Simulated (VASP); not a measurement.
# CNHClF: constrained RPA: how the levels kept from screening move one pair's Coulomb integrals

CNHClF, molecule in box, 5 atoms in the cell. PBE, constrained RPA for the effective Coulomb interaction; PAW potentials N_GW, C_GW, F_GW, Cl_GW, H_GW (PBE set).

Room added around the molecule (Å): 8; Target states: HOMO and LUMO; Empty bands asked for: 306; Cutoff of the response function (eV): 80.

## Input

INCAR.step1:
```
SYSTEM = HCNClF
ENCUT = 490
PREC = Accurate
ISMEAR = -1
SIGMA = 0.02
LASPH = .TRUE.
EDIFF = 1E-7
GGA = PE
ALGO = Normal
NELM = 150
LWAVE = .TRUE.
LCHARG = .FALSE.
```

INCAR.step2, as INCAR.step1 but for:
```
- NELM = 150
+ NELM = 40
+ NELMIN = 12
+ NBANDS = 318
+ LOPTICS = .TRUE.
```

INCAR.step3:
```
SYSTEM = HCNClF
ENCUT = 490
PREC = Accurate
ISMEAR = -1
SIGMA = 0.02
LASPH = .TRUE.
GGA = PE
ALGO = CRPA
NBANDS = 320
ENCUTGW = 80
PRECFOCK = Fast
LOCALIZED_BASIS = BLOCH
LWAVE = .FALSE.
LCHARG = .FALSE.
NTARGET_STATES = 12 13
```

INCAR.step4, as INCAR.step3 but for:
```
+ NCRPA_BANDS = 12 13
```

INCAR.step5 to INCAR.step6 change the same tag again: NCRPA_BANDS = 11 12 13 14, 10 11 12 13 14 15.

KPOINTS:
```
k-points
0
Gamma
  1 1 1
```

POSCAR:
```
HCNClF
1.0
    9.7600000000      0.0000000000      0.0000000000
    0.0000000000     10.6600000000      0.0000000000
    0.0000000000      0.0000000000      9.7800000000
N C F Cl H
1 1 1 1 1
Direct
    0.5402356600      0.5721763600      0.5337372200
    0.5214651600      0.4581894900      0.5188190300
    0.5903586100      0.3753752400      0.5907617600
    0.4096413900      0.3824765500      0.4092382400
    0.4800819600      0.6246247600      0.4716002100
```

Commands (each step's output is kept before the next begins):
```
cat potpaw_PBE.64/N_GW/POTCAR potpaw_PBE.64/C_GW/POTCAR potpaw_PBE.64/F_GW/POTCAR potpaw_PBE.64/Cl_GW/POTCAR potpaw_PBE.64/H_GW/POTCAR > POTCAR
cp INCAR.step1 INCAR
mpirun -np 4 vasp_std > vasp.out
cp INCAR.step2 INCAR
mpirun -np 4 vasp_std > vasp.out
cp INCAR.step3 INCAR
mpirun -np 4 vasp_std > vasp.out
rm WFULL*.tmp
cp INCAR.step4 INCAR
mpirun -np 4 vasp_std > vasp.out
rm WFULL*.tmp
cp INCAR.step5 INCAR
mpirun -np 4 vasp_std > vasp.out
rm WFULL*.tmp
cp INCAR.step6 INCAR
mpirun -np 4 vasp_std > vasp.out
```

## Result

- Smallest screened Coulomb mean in the table (eV): 8.04
- Largest (eV): 8.20

The same integrals with different levels kept from screening:

| Transitions left out of the screening | Number of target states | Screened Coulomb mean (eV) | Screened exchange between states (eV) | Bare exchange between states (eV) |
|---|---|---|---|---|
| nothing | 2 | 8.04 | 0.27 | 0.36 |
| HOMO and LUMO (bands 12 to 13) | 2 | 8.04 | 0.29 | 0.36 |
| HOMO-1 to LUMO+1 (bands 11 to 14) | 2 | 8.16 | 0.29 | 0.36 |
| HOMO-2 to LUMO+2 (bands 10 to 15) | 2 | 8.20 | 0.29 | 0.36 |

Target levels:

| Band | Energy (eV) | Occupation |
|---|---|---|
| 12 | -7.11 | 1.00 |
| 13 | -1.29 | 0.00 |

VASP 6.6.1 took 187 s on 4 cores (AMD EPYC 7R13 (Zen 3)), a shared host.
